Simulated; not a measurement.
A single-point run of the program (plane waves, PAW) on Cu2O in the antifluorite structure, with the lines that name the functional removed. The cell was relaxed with r2SCAN and then strained (uniaxial -1.58 % along x, other directions held), with the atoms relaxed again with r2SCAN; k points keep the names of the unstrained zone.

```
CELL_PARAMETERS angstrom
0.00000 2.54628 2.54628
2.50605 0.00000 2.54628
2.50605 2.54628 0.00000
ATOMIC_POSITIONS crystal
O 0.00000 0.00000 0.00000
Cu 0.25000 0.25000 0.25000
Cu 0.75000 0.75000 0.75000
```

```
scf.n_extra_bands = 4 over 22 filled bands (N_el = 44.0): the run solves 26 bands
Pseudopotential: O, paw, valence charge 6, recommended cutoff 420 eV
Pseudopotential: Cu, paw, valence charge 19, recommended cutoff 420 eV
Crystal: 3 atoms, lattice volume = 32.496 Å³
Basis set: ecut = 420 eV, 629 PW (Γ)
Symmetry: 16 space group operations
Space group: I4/mmm (ITA 139)
k-points: 30 of 216
[warm-up without exact exchange]
SCF 1 converged in 10 iterations: F = -13814.833693 eV  dr2 = 2.92e-10
[exact exchange on]
SCF 2 stopped early in 8 iterations: F = -13812.826143 eV  dr2 = 8.87e-6
hybrid outer 1: dexx = +6.049e-2 eV, tail = 2.70e-4 eV
SCF 3 converged in 5 iterations: F = -13812.826056 eV  dr2 = 8.15e-10
hybrid outer 2: dexx = +3.768e-6 eV, tail = 1.71e-7 eV, Δε = 8.94e-3 eV
SCF 4 converged in 3 iterations: F = -13812.826056 eV  dr2 = 6.06e-10
hybrid outer 3: dexx = +6.015e-9 eV, tail = 1.98e-9 eV, Δε = 3.19e-4 eV, ΔF = 1.73e-18 eV/Å
hybrid SCF converged: 3 outer / 16 inner (+10 warm-up)
Free energy (F): -13812.826056 eV
Internal energy: -13812.825662 eV  (E = F + TS)
E sigma→0 (E₀):  -13812.825859 eV
Entropy (-TS):   -0.000394 eV (-0.131 meV/atom)
Fermi energy:    12.514207 eV
--- Per-component energies (eV) ---
  E_band       = -893.449998
  E_kinetic    = 777.483066
  E_local      = -9185.963274
  E_nonlocal   = 881.975006
  E_hartree    = 4066.050407
  E_xc         = -198.477009
  E_vxc        = -252.914743
  E_exx        = -238.149384
  E_paw        = -3338.064082
  E_vpaw       = -769.833854
  E_ewald      = -6577.206083
  E_core_change = -0.477192
  E_smearing   = -0.000394
--- Stress (GPa, compression-positive) ---
        5.211136       0.000000       0.000000
        0.000000       4.095171       0.000000
        0.000000       0.000000       4.095171
  P = ⅓ Tr σ = 4.4672 GPa (44.672 kbar)
--- Band table (eV; the first three rows and the last of 30) ---
  k-point 0: bands = […, 11.2035, 11.2035, 11.8088, 11.8749, 12.3976, 12.3976, 12.5340, 22.3812, 22.4829, 22.4829]
  k-point 1: bands = […, 11.0368, 11.0720, 11.5404, 11.5871, 12.3812, 12.4366, 12.6894, 20.9395, 22.9280, 22.9303]
  k-point 2: bands = […, 10.6627, 10.9233, 10.9320, 11.1216, 12.3903, 12.4106, 14.0995, 18.9556, 23.4126, 23.5809]
  k-point 29: bands = […, 10.6022, 10.6643, 10.7065, 11.0630, 11.7144, 11.8121, 17.6333, 20.0007, 20.3257, 21.1516]
```

The file bands.tsv (bands near the Fermi energy, numbered from 0, rounded):
```tsv
# k_distance	band_17	band_18	band_19	band_20	band_21	band_22	band_23	band_24	band_25
# fermi_ev = 12.514211
# [0, 0, 0] at k_distance = 0.000000
# [0.5, 0, 0.5] at k_distance = 1.233796
# [0.625, 0.25, 0.625] at k_distance = 1.673524
# [0.375, 0.375, 0.75] at k_distance = 2.437174
# [0.5, 0.5, 0.5] at k_distance = 3.194751
# [0.5, 0.25, 0.75] at k_distance = 4.067176
# [0.2, 0, 0.2] at k_distance = 5.037171
# levels_relative_to = fermi_ev
0.000	-1.311	-0.705	-0.639	-0.117	-0.117	0.020	9.867	9.969	9.969
1.234	-1.501	-1.499	-1.266	-0.891	-0.702	3.685	7.466	8.703	10.477
1.674	-1.853	-1.829	-1.488	-0.755	-0.627	5.024	6.698	7.461	10.885
2.437	-1.853	-1.829	-1.488	-0.755	-0.627	5.024	6.698	7.461	10.885
3.195	-2.055	-2.048	-1.694	-0.114	-0.108	2.647	5.565	10.896	11.131
4.067	-2.034	-1.654	-1.611	-0.738	-0.738	6.045	7.548	7.573	7.573
5.037	-1.296	-1.222	-0.672	-0.295	-0.257	0.507	9.315	9.790	9.996
```
In order the rows are Γ, X, U, K, L, W, Γ–X (0.40).

Question: Which functional gave these numbers?
A. PBE0
B. r2SCAN0
C. HSE06
D. r2SCANh

Answer: C. HSE06. The exchange loop and the term E_exx show exact exchange. With HSE06 the valence top lies at Γ–L (0.33 of the way from Γ) and the conduction bottom at Γ, 0.10 eV higher; the smallest vertical gap, at Γ, is 0.14 eV. (Of the valleys that strain may split, one alone was solved off the mesh, so this is an upper bound.) Among hybrids the size of the gap and of E_exx follows the share and range of exact exchange. The stress of a hybrid is loosely converged here. The log narrows the family; the member has to be judged from the numbers.

These are computed values for a spin-unpolarised cell that may be hypothetical; none is a measurement.

The meshes of the hybrids are coarse, so their gaps aren't converged to the digits shown.

The HSE06 single point behind this (3 atoms in its input) took 41 s on 4 threads (processor not recorded). The program was a development build.
